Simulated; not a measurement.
The elements of this relaxed trial crystal are hidden behind letters.

```
lattice vectors (Å)
   3.9423    0.0000    0.0000
   0.0000    3.9423    0.0000
   0.0000    0.0000    3.9423
fractional positions
X 0.0000 0.0000 0.0000
Z 0.0000 0.5000 0.5000
Z 0.5000 0.0000 0.5000
Z 0.5000 0.5000 0.0000
```

Level of theory: DFT PBE, scalar-relativistic, plane waves, PAW. Plane waves to 420 eV, a 12×12×12 mesh through Γ for the 4-atom cell and 0.10 eV Gaussian smearing; no spin polarisation.

| Property | Result |
| --- | --- |
| Space group | Pm-3m (No. 221) |
| Conventional cell | a = 3.942 Å |
| Volume per atom | 15.32 Å³ |
| Density | 17.75 g/cm³ |
| Formation energy | −0.43 eV/atom |
| Gap on the 12×12×12 mesh of the 4-atom cell | 0 eV (a metal) |

Energies are uncorrected and count from the elements' standard states at the same level.

Task: X is a p-block element of period 4 and Z is a d-block element of period 6. Which elements are they?

Result: X = Ga, Z = Pt, so the formula is GaPt3, here in the Cu3Au (L1_2) type. Density times volume gives a mean mass of 17.75 × 15.32/1.6605 = 163.8 u per atom, and this set has 163.7 u. Ga has 12 Pt at 2.79 Å; Pt has 4 Ga at 2.79 Å and 8 Pt at 2.79 Å. Other sets within the hints have nearly the same mass, so mass alone doesn't settle it; this one was computed.

Spin–orbit coupling, which can matter for Pt, is left out. Symmetry constrained the relaxation, so the result can be a saddle point.

Wall-clock times with 4 atoms in the input, where recorded: PBE single point, 2.3 s; PBE cell relaxation (2 runs), 16 to 92 s each. They ran on one thread of Intel Xeon at 2.5 GHz (Skylake/Cascade Lake). The times give a sense of scale, and aren't a controlled comparison. The hosts were shared, so the times are rough. The program was a development build.
